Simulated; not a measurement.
The elements of this relaxed trial crystal are hidden behind letters.

```
lattice vectors (Å)
   7.9180   -2.0588    0.0000
   7.9180    2.0588    0.0000
  -1.4329    0.0000    5.8196
fractional positions
X 0.1400 0.1400 0.4098
X 0.8600 0.8600 0.5902
Z 0.0000 0.0000 0.0000
Z 0.5593 0.5593 0.6627
Z 0.4407 0.4407 0.3373
Z 0.2824 0.2824 0.7895
Z 0.7176 0.7176 0.2105
```

The calculation used an electronic-structure code, DFT PBE, scalar-relativistic, plane waves, PAW. Plane waves to 420 eV, an 8×8×6 mesh through Γ for the 7-atom cell and 0.10 eV Gaussian smearing; no spin polarisation.

```
Space group                              : C2/m (No. 12)
Conventional cell                        : a = 15.836 Å, b = 4.118 Å, c = 5.993 Å, β = 103.8°
Volume per atom                          : 27.11 Å³
Density                                  : 5.59 g/cm³
Energy over the elements                 : −0.06 eV/atom
Gap on the 8×8×6 mesh of the 7-atom cell : 0 eV (a metal)
```

Energies are uncorrected and count from the elements' standard states at the same level.

Question: X is a p-block element of period 5 and Z is a p-block element of period 4. Which elements are they?

Answer: X = Sb, Z = Se, so the formula is Sb2Se5. Density times volume gives a mean mass of 5.59 × 27.11/1.6605 = 91.3 u per atom, and this set has 91.2 u. Sb is surrounded by 6 Se at 2.79–3.02 Å; Se on a site of symmetry 2/m has 2 Sb at 2.89 Å and 4 Se at 3.18 Å; around Se on a site of symmetry m lie 1 Se at 2.36 Å, 2 Sb at 3.02 Å and 2 Se at 3.18 Å; 1 more site not described. Other sets within the hints have nearly the same mass, so mass alone doesn't settle it; this one was computed.

These runs have no spin–orbit coupling, which can matter for Sb. Symmetry constrained the relaxation, so the result can be a saddle point. Another cell of the same search, in C2/m, lies 79 meV/atom lower, so this cell isn't the stable form at this level.

Run times: 3 of the runs behind this (PBE cell relaxation; inputs of 7 atoms) needed 73 s to 11 min of wall time each, on one thread of Intel Xeon 6975P-C (Granite Rapids). Launch command: `dft run input.yaml --threads 1 --pin off --max-ram 2560MiB --backend cpu --events-out ev --progress --plain --runs-dir out`. The hosts were shared with other jobs. The program was a development build.
